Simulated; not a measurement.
## SiRu: all-electron results

```
Ru Si
1.0
     4.06655    0.00000    0.00000
    -2.03328    3.52174    0.00000
     0.00000    0.00000    4.77151
Ru Si
2 2
Direct
  0.33333 0.66667 0.93800
  0.66667 0.33333 0.43800
  0.33333 0.66667 0.43800
  0.66667 0.33333 0.93800
```

Atom numbers follow the list: Ru1, Ru2, Si3, Si4.

The cell was built from the wurtzite type and relaxed in the same program, and has space group P6_3/mmc; it needn't be a known or the stable phase. The relaxation left the symmetry of that type.

All numbers are computed: DFT, PBE, all-electron LAPW, scalar-relativistic; DFT, PBE, PAW with the program's default frozen-core files, scalar-relativistic.

For LAPW: a Γ-centred 10×10×5 k mesh, Fermi–Dirac smearing of 0.03 eV, basis error target 1 meV/atom, no spin polarisation. PAW takes a cutoff of 420 eV at this cell. The runs share mesh, smearing and spin set-up. Values come from LAPW unless marked.

```json
{"Löwdin charges (with 0.26 e of the cell spilling out of the atomic basis, so their sizes and signs hang on that basis)": "Ru1 -0.06, Si3 0.19 e", "Volume per atom": "115.3 bohr³", "Pressure at this cell": "0.00 GPa"}
```

**Question.** Band gap: what does the calculation give?

**Answer.** none: bands cross the Fermi level, a metal.

**Question.** Predict this quantity. Bader charges (from the PAW run).

**Answer.** Ru1 -0.83, Si3 +0.83 e.

**Question.** Give the computed value. Density of states at the Fermi level (0.2 eV bin).

**Answer.** 1.28 states/eV per cell.

Timing: of two timed runs behind this (inputs of 4 atoms), the shorter needed 33 s of wall time and the longer 51 s, on one thread (processor not recorded). The program was a development build.
